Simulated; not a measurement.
Method: DFT PBE, scalar-relativistic, plane waves, PAW. All cells share a 420 eV cutoff and Γ-centred k meshes spaced about 0.3 Å⁻¹ or finer (0.25 for metals, 2π included). No spin polarisation.

These are static total energies at zero pressure.

Two relaxed structures of Mg3SnO4:

A.

```xyz
8
Lattice="3.4768 0.0000 0.0000 -1.7384 3.0110 0.0000 0.0000 0.0000 11.3013" Properties=species:S:1:pos:R:3 pbc="T T T"
Mg    1.7384    1.0037    3.6101
Mg    1.7384    1.0037    7.8532
Mg    0.0000    0.0000    5.7427
Sn    0.0000    0.0000    0.6142
O     1.7384    1.0037    1.5004
O     1.7384    1.0037    5.7637
O     0.0000    0.0000    3.6145
O     0.0000    0.0000    7.9377
```

B.

```xyz
8
Lattice="3.3606 0.0000 0.0000 0.0000 3.3606 0.0000 0.0000 0.0000 9.8886" Properties=species:S:1:pos:R:3 pbc="T T T"
Mg    0.0000    0.0000    7.1440
Mg    1.6803    1.6803    4.9443
Mg    0.0000    0.0000    2.7446
Sn    1.6803    1.6803    0.0000
O     0.0000    1.6803    3.8453
O     1.6803    0.0000    1.6383
O     0.0000    1.6803    8.2502
O     1.6803    0.0000    6.0433
```

**Question.** Which form is favoured at zero pressure, and by what margin per atom?

**Answer.** A is lower, by 58 meV/atom. A has space group P3m1 (No. 156), 14.8 Å³/atom and a gap of 1.50 eV on its mesh; B has Mg and Sn ordered on zinc blende sites, space group P-4m2 (No. 115), 14.0 Å³/atom and a gap of 0.40 eV. Counting O atoms around Mg and Sn (those within 1.25 times the shortest such distance or 1.15 times the sum of covalent radii; a slash parts the counts of unlike sites), A has Mg 4/5, Sn 3 and B has Mg 4, Sn 4. In A, around Mg on its first site lie 5 O at 2.01–2.15 Å; around Sn lie 3 O at 2.19 Å; around O on its first site lie 1 Mg at 2.11 Å and 3 Sn at 2.19 Å; 5 more sites not described. In B, around Mg on a site of symmetry 2mm lie 4 O at 2.01 Å; Sn is surrounded by 4 O at 2.35 Å; O on its first site has 4 Mg at 2.01 Å; 2 more sites not described. Both come from trial cells of a structure search, whose lowest cell (P4/nmm, 11.6 Å³/atom) lies 59 meV/atom below the lower of the two.

Weakly bound directions are ill-defined at this level, which has no dispersion term (P3m1), and this can change margins and order among such cells. Kohn–Sham gaps at this level usually fall short of measured ones. With atoms moved at random, A ended within 5 meV/atom of its own energy, in a cell of lower symmetry. Other cells relaxed within their symmetry can be saddle points. Some candidate types were left out of the draw beforehand, so a known form may be missing.

Timing: 3 of the runs behind this (PBE cell relaxation; inputs of 8 to 16 atoms) took 38 s to 2.5 min of wall time each, on one thread of Intel Xeon Gold 6455B (Sapphire Rapids). Launch command: `dft run input.yaml --threads 1 --pin off --max-ram 2560MiB --backend cpu --events-out ev --progress --plain --runs-dir out`. The hosts were shared with other jobs. The program was a development build.
